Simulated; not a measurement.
An input:

```yaml
crystal:
  lattice:
    - [-2.3110191069, 2.3121232329, 1.2758895782]
    - [2.3121232329, -2.3110191069, 1.2758895782]
    - [2.3115960434, 2.3115960434, -1.2738673695]
  atoms:
    - { symbol: Si, position: [1.45753e-05, 0.9999854247, 0.0] }
    - { symbol: Si, position: [0.7499854247, 0.2500145753, 0.5] }
hamiltonian:
  xc: lda
  pseudopotentials:
    kind: paw
    paw:
      Si: "pseudopotentials/Si.paw"
basis:
  ecutwfc: 420
  fft_grid_basis: typed
kpoints:
  mp_grid: { grid: [15, 15, 11], shift: [0, 0, 0] }
magnetization:
  spin_polarized: false
scf:
  occupations: { method: fermi_dirac, width: 0.1 }
  lower_state_search: "off"
output:
  stress: true
```

Output

```
Warning: the record states the generating functional pbe (its physics header spells it `PBE`), which answers neither for hamiltonian.xc's functional nor for the lda family's — results may be inconsistent (PPs are generated against a specific XC)
Engine: dft, x86_64-unknown-linux-gnu
Pseudopotentials: kind: paw
Pseudopotential: Si, paw, valence charge 4, recommended cutoff 420 eV (normal) 
Functional definition: SPW92
  exchange = slater_x
  correlation = pw_c
Crystal: 2 atoms, lattice volume = 27.277 Å³
Basis set: ecut = 420 eV, 533 PW (Γ)
Bands: 8, of which v1, the nominal top of the filled ones, is band 4 counted from 1 (3 counted from 0)
Symmetry: 4 space group operations
Space group: C2/c (ITA 15), of the structure as read, at distance tolerance 3.0e-5 Å
k-points: 664 of 2475
Non-local potential: Si, projectors of the file, l = 0: 2, l = 1: 2, l = 2: 2
PAW form: soft (Blöchl's): semilocal exchange-correlation on the pseudo side does not see the compensation charge
PAW frozen core: Si, regenerated for the run's functional, and the local potential with it (the file was generated under x = pbe(κ = 0.804, μ = 0.2195149727645171), c = pbe(β = 0.06672455060314922))
PAW one-centre angular grid: Si, 110 points (default); XC on 64 Gauss nodes
Initial density: superposition of atomic densities (neutral atoms: chi_scale 0, normalization atom), corrected by the library's trained network
Initial wavefunctions: pseudopotential atomic-orbital guess
Functional: x = slater, c = lda
SCF iter   1: F=—  HF=-1216.813044 eV  |F-HF|=—  |Δ(HF+E_count)|=         —  Δρ=5.35e-3  dr2=6.59e-3  ethr=1.77e-3  ⟨swp⟩=5.0  Hψ=43027  notcnv=0
SCF iter   2: F=—  HF=-1216.811027 eV  |F-HF|=—  |Δ(HF+E_count)|=   2.02e-3  Δρ=3.17e-3  dr2=2.43e-3  ethr=8.23e-5  ⟨swp⟩=1.0  Hψ=10624  notcnv=0
SCF iter   3: F=—  HF=-1216.809905 eV  |F-HF|=—  |Δ(HF+E_count)|=   1.12e-3  Δρ=1.41e-4  dr2=4.33e-6  ethr=3.03e-5  ⟨swp⟩=2.0  Hψ=8004  notcnv=0
SCF iter   4: F=—  HF=-1216.809902 eV  |F-HF|=—  |Δ(HF+E_count)|=   2.36e-6  Δρ=2.98e-5  dr2=2.64e-7  ethr=5.41e-8  ⟨swp⟩=2.3  Hψ=7815  notcnv=0
iter 5 did not close the SCF: its close was put off for the readings that it lacked (scf_convergence_deferred on its scf_iter line)
SCF iter   5: F=-1216.809902 eV  HF=-1216.809902 eV  |F-HF|=2.63e-9  |Δ(HF+E_count)|=   1.11e-7  Δρ=4.43e-6  dr2=5.62e-9  ethr=3.30e-9  ⟨swp⟩=2.0  Hψ=7879  notcnv=0
SCF iter   6: F=-1216.809902 eV  HF=-1216.809902 eV  |F-HF|=1.11e-9  |Δ(HF+E_count)|=   1.05e-9  Δρ=1.58e-6  dr2=1.44e-9  ethr=7.02e-11  ⟨swp⟩=1.7  Hψ=16987  notcnv=0
SCF 1 converged in 6 iterations: F = -1216.809902 eV  dr2 = 1.44e-9
SCF converged after 6 iterations
Free energy (F): -1216.809902 eV
Harris-Foulkes:  -1216.809902 eV  (|F-HF|=1.11e-9)
Internal energy: -1216.786072 eV  (E = F + TS)
E sigma→0 (E₀):  -1216.797987 eV
Entropy (-TS):   -0.023830 eV (-11.915 meV/atom)
Fermi energy:    10.990613 eV
--- Per-component energies (eV) ---
  E_band       = 41.557453
  E_kinetic    = 87.039675
  E_local      = 0.390275  (includes V_loc(G=0)·N_el)
  E_nonlocal   = 54.315875
  E_hartree    = 1.985028
  E_xc         = -113.077886
  E_vxc        = -98.688692  (∫ρ·V_xc dr)
  E_paw        = -971.992945  (= ΣΔE_a)
  E_vpaw       = -5.469745  (= ΣTr[D̂ρ^β])
  E_aug_tail   = 0.000012  (compensation charges beyond the density's cutoff)
  E_ewald      = -275.614767
  E_core_change = 0.168661  (= ΣΔE_core)
  E_smearing   = -0.023830  (= −TS)
  E_closure    = 0.000000  (closes the sum)
  Σ components = -1216.809902   (vs F -1216.809902, Δ=0.00e0)
--- Stress (GPa, compression-positive) ---
       12.099865       0.012529      -0.110331
        0.012529      12.099865      -0.110331
       -0.110331      -0.110331      11.140308
  P = ⅓ Tr σ = 11.7800 GPa (117.800 kbar)
```

Launched by

```sh
dft run input.yaml --threads 2 --pin off --max-ram 5120MiB --backend cpu --events-out ev --progress --plain --runs-dir out
```

On 2 threads of Intel(R) Xeon(R) 6975P-C (Granite Rapids) (shared host) this took about 2.8 s of wall time and 5.2 s of CPU time.
